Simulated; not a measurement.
Two states of Ba$_{2}$LiMnO$_{6}$

```
CELL_PARAMETERS angstrom
5.95687 0.00000 0.00000
3.07383 5.15107 0.00000
0.00000 0.00000 19.97711
ATOMIC_POSITIONS crystal
Ba 0.44620 0.47677 0.13658
Ba 0.81551 0.78752 0.03398
O 0.96815 0.47221 0.13720
O 0.44376 0.97458 0.14838
O 0.33816 0.78175 0.02571
O 0.80970 0.25683 0.02199
O 0.24904 0.31005 0.03259
O 0.98033 0.99468 0.13633
Mn 0.14403 0.14119 0.07472
Li 0.75374 0.84921 0.19507
```

Single point with r2SCAN. Cutoff 500 eV, PAW datasets, 4×4×1 (shifted by 0.5, 0.5, 0 steps) k mesh, fermi-dirac filling (width 0.0365 eV).

State A: no moments (no spin polarisation). State B: O3 down, O5 down, O6 down, O8 down, Mn9 up (collinear spin).

Question: Compare the two self-consistent states.

Answer: State B is lower by 121.3 meV an atom at zero smearing; in free energy at this smearing B lies -120.0 meV an atom from A.

```
state  free energy (meV/atom)  largest moment in a small sphere (μB)  net moment (μB/cell)  gap on mesh (eV)  pressure (GPa)  largest force (eV/Å)
    A                   120.0                                   0.00                  0.00             metal            -4.2                  3.67
    B                     0.0                                   2.21                  0.00              0.15            -2.8                  2.71
```

Origin: a slab in vacuum, so it need not be a known compound. Caveats: the exchange-correlation potential is rough where the density is thin; semilocal functionals often miss the gap of such magnets; the k mesh is coarse if the cell is a metal; atoms or cell far from equilibrium; the gap is not wide against the smearing; stress is the mean over slab and vacuum.

Of two timed runs behind this (inputs of 10 atoms), the shorter needed 64 s of wall time and the longer 2.8 min, on 4 threads (processor not recorded). The program was a development build.
